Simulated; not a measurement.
## Cu2SnHgSe3S, a cell with a point defect

```
CELL_PARAMETERS angstrom
0.03409 5.72945 0.09376
5.82474 0.03409 -0.07231
3.00024 2.78994 -5.70548
ATOMIC_POSITIONS crystal
Sn 0.50769 0.50524 0.99068
Se 0.39779 0.40343 0.72535
Se 0.59758 0.11372 0.27764
S 0.87958 0.88705 0.72080
Se 0.12593 0.60009 0.27313
Cu 0.74691 0.24506 0.50429
Cu 0.24774 0.74796 0.50557
Hg 0.98887 0.00125 0.00362
```

Method: LDA, collinear spin; PAW, plane waves to 420 eV, 4×4×3 (shifted by 0, 0.5, 0 steps) mesh, fermi-dirac occupations (width 0.1 eV), atoms fixed.

The state carries no moments; the state need not be the lowest.

(1) Is the cell too large or too small?

(2) Is it stable against the elements?

(3) Which orbitals make up the band edges?

(4) What is the band gap?

(5) Which element gives electrons and which takes them?

Origin: a cell with a point defect, so it need not be a known compound. Caveats: an odd or shifted mesh can miss the band edges, so this level's true gap may be smaller; no spin-orbit coupling, which can shift this gap by tenths of an eV.

Results:

(1) The pressure is -2.7 GPa (compression positive), so with the atoms held at these fractions the cell would first shrink; the forces are large, so a full relaxation may end otherwise. The principal stresses -4.6, -3.3, -0.1 GPa differ, so its shape would change too.

(2) -0.22 eV an atom against the elements' usual phases (free molecules for gases, crystals otherwise, with no correction for O₂ or N₂), so it is bound against them; other compounds may still compete. Relaxing would lower it.

(3) Within 0.7 eV of the edges, the states project mainly on Cu d (46 %) and Se p (36 %) below the gap and on Se p (36 %), Sn s (21 %) and S p (14 %) above it.

(4) The gap on the k mesh is 0.44 eV; the mesh may miss the band edges, so the true gap of this level can be smaller.

(5) Bader charges in e: Cu +0.34, Sn +1.12, Hg +0.32, Se -0.48, S -0.67. In the mean Sn gives up most and S takes most.

Time and hardware: the run behind this (8 atoms in its input) took 3.2 min of wall time on one thread (processor not recorded). The program was a development build.
